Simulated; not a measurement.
# Au₃Cl: from a trial structure to a relaxed crystal

The calculation used DFT PBE, scalar-relativistic, plane waves, PAW. Cutoff 420 eV, Γ-centred k mesh, Gaussian smearing, no spin polarisation in the final step.

Au₃Cl was placed on the A15 structure type (Pm-3n, No. 223), with Cl in place of Si, Au in place of Cr, at a guessed volume.

```
Au Cl
1.0
     5.51996    0.00000    0.00000
     0.00000    5.51996    0.00000
     0.00000    0.00000    5.51996
Au Cl
6 2
Cartesian
  0.0000 2.7600 1.3800
  0.0000 2.7600 4.1400
  1.3800 0.0000 2.7600
  4.1400 0.0000 2.7600
  2.7600 4.1400 0.0000
  2.7600 1.3800 0.0000
  0.0000 0.0000 0.0000
  2.7600 2.7600 2.7600
```

Cell and atoms relax at zero pressure; the relaxation can't lower the symmetry of the start. After a coarse first stage the cell is made exact in the group found at 0.06 Å.

The zero of energy is the elements' standard structures at the same level (Cl₂ as a molecule); no fitted shifts are applied.

Task: Describe the relaxed structure.

Result: It keeps Pm-3n (No. 223). The result has the A15 structure. Conventional cell: a = 5.404 Å. Au is coordinated by 2 Au at 2.70 Å, 4 Cl at 3.02 Å and 8 Au at 3.31 Å; around Cl lie 12 Au at 3.02 Å.

Space group Pm-3n (No. 223). a = 5.404 Å, b = 5.404 Å, c = 5.404 Å, α = 90.00°, β = 90.00°, γ = 90.00°
| atom | site | symmetry | x | y | z |
| --- | --- | --- | --- | --- | --- |
| Au | 6c | -4m.2 | 0.0000 | 0.5000 | 0.2500 |
| Cl | 2a | m-3. | 0.0000 | 0.0000 | 0.0000 |

Task: What are its volume, energy, density and gap?

Result: The volume per atom is 19.72 Å³, the density is 13.18 g/cm³ and the energy over the elements is 0.44 eV/atom. The gap on the 8×8×8 mesh is 0 eV (a metal).

The final run used a 8×8×8 mesh on its 8-atom cell and 0.10 eV smearing. For metals, differences of a few meV/atom aren't resolved. Spin–orbit coupling is left out. Symmetry constrained the relaxation, so the result can be a saddle point. The steps took of the order of 2 core-minutes in all.